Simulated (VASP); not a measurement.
# AlHO2 (Pnma) in VASP: further runs, part 2 of 2

VASP 6.6.1.

## Step 3: Electric field gradients, r2SCAN

Input file POSCAR:

```
AlHO2
1.0
    9.4253000000      0.0000000000      0.0000000000
    0.0000000000      2.8452000000      0.0000000000
    0.0000000000      0.0000000000      4.4007000000
Al H O
4 4 8
Direct
    0.8569992452      0.7500000000      0.0504236418
    0.1430007548      0.2500000000      0.9495763582
    0.6430007548      0.2500000000      0.5504236418
    0.3569992452      0.7500000000      0.4495763582
    0.0925673939      0.7500000000      0.4125935856
    0.9074326061      0.2500000000      0.5874064144
    0.4074326061      0.2500000000      0.9125935856
    0.5925673939      0.7500000000      0.0874064144
    0.1964666108      0.7500000000      0.7010512213
    0.8035333892      0.2500000000      0.2989487787
    0.3035333892      0.2500000000      0.2010512213
    0.6964666108      0.7500000000      0.7989487787
    0.0552418739      0.7500000000      0.1963706399
    0.9447581261      0.2500000000      0.8036293601
    0.4447581261      0.2500000000      0.6963706399
    0.5552418739      0.7500000000      0.3036293601
```

Input file INCAR.step1:

```
  PREC = Accurate
  ENCUT = 520
  ISMEAR = -1
  SIGMA = 0.02
  LREAL = Auto
  LASPH = T
  NELM = 60
  NBANDS = 46
  GGA = PE
  ALGO = Normal
  EDIFF = 1E-4
  LWAVE = T
  LCHARG = F
```

Input file INCAR.step2:

```
  PREC = Accurate
  ENCUT = 520
  EDIFF = 1E-8
  ISMEAR = -1
  SIGMA = 0.02
  LREAL = Auto
  LASPH = T
  NELM = 60
  ALGO = Normal
  ISIF = 2
  LWAVE = F
  LCHARG = F
  METAGGA = R2SCAN
  LMIXTAU = T
  LEFG = T
  NBANDS = 46
  ISTART = 1
```

Input file KPOINTS:

```
Automatic mesh
0
Gamma
  3 8 5
```

Potentials or basis: VASP PAW PBE potentials, release 64 (Al, H, O).

Run with:

```
cat potpaw_PBE.64/Al/POTCAR potpaw_PBE.64/H/POTCAR potpaw_PBE.64/O/POTCAR > POTCAR
cp INCAR.step1 INCAR
mpirun -np 1 vasp_std > vasp.out
cp INCAR.step2 INCAR
mpirun -np 1 vasp_std > vasp.out
```

OUTCAR:

```text
PREC = Accurate
   ENCUT = 520
   EDIFF = 1E-8
   ISMEAR = -1
   LREAL = Auto
   LASPH = T
   NELM = 60
   ISIF = 2
   METAGGA = R2SCAN
   ISTART = 1

 ion  position               nearest neighbor table
   1  0.857  0.750  0.050-  10 1.86  10 1.86  12 1.87  14 1.97  14 1.97  13 1.98   2 3.08   2 3.08
                             3 3.31   3 3.31   3 3.31   3 3.31
   2  0.143  0.250  0.950-   9 1.86   9 1.86  11 1.87  13 1.97  13 1.97  14 1.98   1 3.08   1 3.08
                             4 3.31   4 3.31   4 3.31   4 3.31
   3  0.643  0.250  0.550-  12 1.86  12 1.86  10 1.87  16 1.97  16 1.97  15 1.98   4 3.08   4 3.08
                             1 3.31   1 3.31   1 3.31   1 3.31
   4  0.357  0.750  0.450-  11 1.86  11 1.86   9 1.87  15 1.97  15 1.97  16 1.98   3 3.08   3 3.08
                             2 3.31   2 3.31   2 3.31   2 3.31
   5  0.093  0.750  0.413-  13 1.01
   6  0.907  0.250  0.587-  14 1.01
   7  0.407  0.250  0.913-  15 1.01
   8  0.593  0.750  0.087-  16 1.01
   9  0.196  0.750  0.701-   2 1.86   2 1.86   4 1.87
  10  0.804  0.250  0.299-   1 1.86   1 1.86   3 1.87
  11  0.304  0.250  0.201-   4 1.86   4 1.86   2 1.87
  12  0.696  0.750  0.799-   3 1.86   3 1.86   1 1.87
  13  0.055  0.750  0.196-   5 1.01   2 1.97   2 1.97   1 1.98
  14  0.945  0.250  0.804-   6 1.01   1 1.97   1 1.97   2 1.98
  15  0.445  0.250  0.696-   7 1.01   4 1.97   4 1.97   3 1.98
  16  0.555  0.750  0.304-   8 1.01   3 1.97   3 1.97   4 1.98

  LATTYP: Found a simple orthorhombic cell.
[... 1402 lines left out ...]
 ion       V_xx      V_yy      V_zz      V_xy      V_xz      V_yz
---------------------------------------------------------------------
   1       6.966    -7.459     0.493    -0.000    -1.366     0.000
   2       6.966    -7.459     0.493    -0.000    -1.366    -0.000
   3       6.966    -7.459     0.493     0.000     1.366    -0.000
   4       6.966    -7.459     0.493    -0.000     1.366     0.000
   5      -8.253   -11.825    20.078    -0.000     9.589    -0.000
   6      -8.253   -11.825    20.078    -0.000     9.589    -0.000
[... 8 lines left out ...]
  15     -24.940   -44.020    68.960     0.000   -31.617    -0.000
  16     -24.940   -44.020    68.960    -0.000   -31.617    -0.000
---------------------------------------------------------------------

 Electric field gradients after diagonalization (V/A^2)
 (convention: |V_zz| > |V_xx| > |V_yy|)
----------------------------------------------------------------------
 ion       V_xx      V_yy      V_zz     asymmetry (V_yy - V_xx)/ V_zz
----------------------------------------------------------------------
   1       7.242     0.217    -7.459       0.942
   2       7.242     0.217    -7.459       0.942
   3       7.242     0.217    -7.459       0.942
   4       7.242     0.217    -7.459       0.942
   5     -11.825   -11.193    23.018       0.027
   6     -11.825   -11.193    23.018       0.027
[... 8 lines left out ...]
  15     -44.020   -34.594    78.613       0.120
  16     -44.020   -34.594    78.613       0.120
----------------------------------------------------------------------

           NMR quadrupolar parameters

 Cq : quadrupolar parameter    Cq=e*Q*V_zz/h
 eta: asymmetry parameters     (V_yy - V_xx)/ V_zz
 Q  : nuclear electric quadrupole moment in mb (millibarn)
----------------------------------------------------------------------
 ion       Cq(MHz)       eta       Q (mb)
----------------------------------------------------------------------
   1      -0.018       0.942       1.000
   2      -0.018       0.942       1.000
   3      -0.018       0.942       1.000
   4      -0.018       0.942       1.000
   5       0.056       0.027       1.000
   6       0.056       0.027       1.000
[... 8 lines left out ...]
  15       0.190       0.120       1.000
  16       0.190       0.120       1.000
----------------------------------------------------------------------
```

Run time: 5.8 min. Hardware: 1 thread of Intel Xeon 6975P-C (Granite Rapids), shared host; peak memory 0.31 GiB.

Results:

| Item | Value |
| --- | --- |
| Free energy | -128.9299 eV |
| Pressure | -3.0 GPa |
| Largest force | 0.276 eV/Å |
| Band gap on the k mesh | 6.68 eV, direct |

Forces in eV/Å, atoms in the order of the input:
```
Al   0.043  0.000 -0.006
Al  -0.043  0.000  0.006
Al  -0.043  0.000 -0.006
Al   0.043  0.000  0.006
H   -0.108  0.000 -0.254
H    0.108  0.000  0.254
H    0.108  0.000 -0.254
H   -0.108  0.000  0.254
O    0.088  0.000  0.112
O   -0.088  0.000 -0.112
O   -0.088  0.000  0.112
O    0.088  0.000 -0.112
O    0.095  0.000  0.061
O   -0.095  0.000 -0.061
O   -0.095  0.000  0.061
O    0.095  0.000 -0.061
```

Stress tensor (GPa, compression positive):
```
-2.47  0.00  0.00
 0.00 -2.06  0.00
 0.00  0.00 -4.35
```

Levels at points of the mesh, in eV from the valence-band top:
```tsv
k point	band 28	band 29	band 30	band 31	band 32	band 33	band 34	band 35	band 36	band 37
(0.00, 0.00, 0.00)	-0.67	-0.55	-0.22	-0.19	0.00	6.68	9.30	9.38	10.02	10.26
(0.00, 0.50, 0.00)	-1.41	-1.14	-1.14	-0.45	-0.45	10.71	10.71	11.09	11.09	11.37
```

Electric field gradients, principal values (V/Å²):
| atom | Vxx | Vyy | Vzz |
| --- | --- | --- | --- |
| 1 Al | 0.217 | 7.242 | -7.459 |
| 2 Al | 0.217 | 7.242 | -7.459 |
| 3 Al | 0.217 | 7.242 | -7.459 |
| 4 Al | 0.217 | 7.242 | -7.459 |
| 5 H | -11.193 | -11.825 | 23.018 |
| 6 H | -11.193 | -11.825 | 23.018 |
| 7 H | -11.193 | -11.825 | 23.018 |
| 8 H | -11.193 | -11.825 | 23.018 |
| 9 O | 6.596 | 19.840 | -26.437 |
| 10 O | 6.596 | 19.840 | -26.437 |
| 11 O | 6.596 | 19.840 | -26.437 |
| 12 O | 6.596 | 19.840 | -26.437 |
| 13 O | -34.594 | -44.020 | 78.613 |
| 14 O | -34.594 | -44.020 | 78.613 |
| 15 O | -34.594 | -44.020 | 78.613 |
| 16 O | -34.594 | -44.020 | 78.613 |

Caveat: the PAW data sets were made with another functional, which shifts forces and pressure a little; an odd mesh through Γ misses points on the zone boundary, where band edges often lie. r2SCAN opens gaps a little over a GGA but as a rule still falls short of measured ones.
